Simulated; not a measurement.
Method: DFT PBE, scalar-relativistic, plane waves, PAW. All cells share a 420 eV cutoff and Γ-centred k meshes spaced at most about 0.3 Å⁻¹ (about 0.25 or finer for metals, 2π included). No spin polarisation.

All energies are static (0 K, no zero-point motion).

Two forms of GaSbTeSe₂ were relaxed alike.

A.

Space group P4/mmm (No. 123). a = 4.886 Å, b = 4.886 Å, c = 5.632 Å, α = 90.00°, β = 90.00°, γ = 90.00°
| atom | site | symmetry | x | y | z |
| --- | --- | --- | --- | --- | --- |
| Ga | 1d | 4/mmm | 0.5000 | 0.5000 | 0.5000 |
| Sb | 1c | 4/mmm | 0.5000 | 0.5000 | 0.0000 |
| Te | 1a | 4/mmm | 0.0000 | 0.0000 | 0.0000 |
| Se | 2e | mmm. | 0.5000 | 0.0000 | 0.5000 |

B.

Space group P4/mmm (No. 123). a = 5.362 Å, b = 5.362 Å, c = 5.814 Å, α = 90.00°, β = 90.00°, γ = 90.00°
| atom | site | symmetry | x | y | z |
| --- | --- | --- | --- | --- | --- |
| Ga | 1a | 4/mmm | 0.0000 | 0.0000 | 0.0000 |
| Sb | 1d | 4/mmm | 0.5000 | 0.5000 | 0.5000 |
| Te | 1c | 4/mmm | 0.5000 | 0.5000 | 0.0000 |
| Se | 2e | mmm. | 0.5000 | 0.0000 | 0.5000 |

Question: Which placement of the atoms is lower in energy, and by how much?

Answer: B is lower, by 39 meV/atom. The two share one framework of sites and differ in which element sits where. A has space group P4/mmm (No. 123), 26.9 Å³/atom and no gap on its mesh; B has space group P4/mmm (No. 123), 33.4 Å³/atom and no gap. The shortest distance is 2.44 Å (Ga–Se) in A and 2.68 Å (Sb–Se) in B. The lower one is the more open, so pressure narrows the difference. Even the lower one lies +0.31 eV/atom against the reference forms of the elements (uncorrected), so neither is stable at this level. In A, Ga is surrounded by 4 Se at 2.44 Å and 2 Sb at 2.82 Å; Sb has 2 Ga at 2.82 Å and 4 Te at 3.45 Å; around Te lie 4 Sb at 3.45 Å and 8 Se at 3.73 Å; Se is surrounded by 2 Ga at 2.44 Å, 4 Se at 3.45 Å, 4 Sb at 3.73 Å and 4 Te at 3.73 Å. In B, Ga is surrounded by 4 Te at 3.79 Å and 8 Se at 3.95 Å (long contacts); Sb has 4 Se at 2.68 Å and 2 Te at 2.91 Å; around Te lie 2 Sb at 2.91 Å and 4 Ga at 3.79 Å; Se is surrounded by 2 Sb at 2.68 Å, 4 Se at 3.79 Å, 4 Ga at 3.95 Å and 4 Te at 3.95 Å. Both come from invented guesses. The lowest form computed isn't among them: it has space group P3m1 (No. 156), 31.2 Å³/atom and lies 0.63 eV/atom below the best shown.

Spin–orbit coupling, which can matter for Sb and Te, is left out.
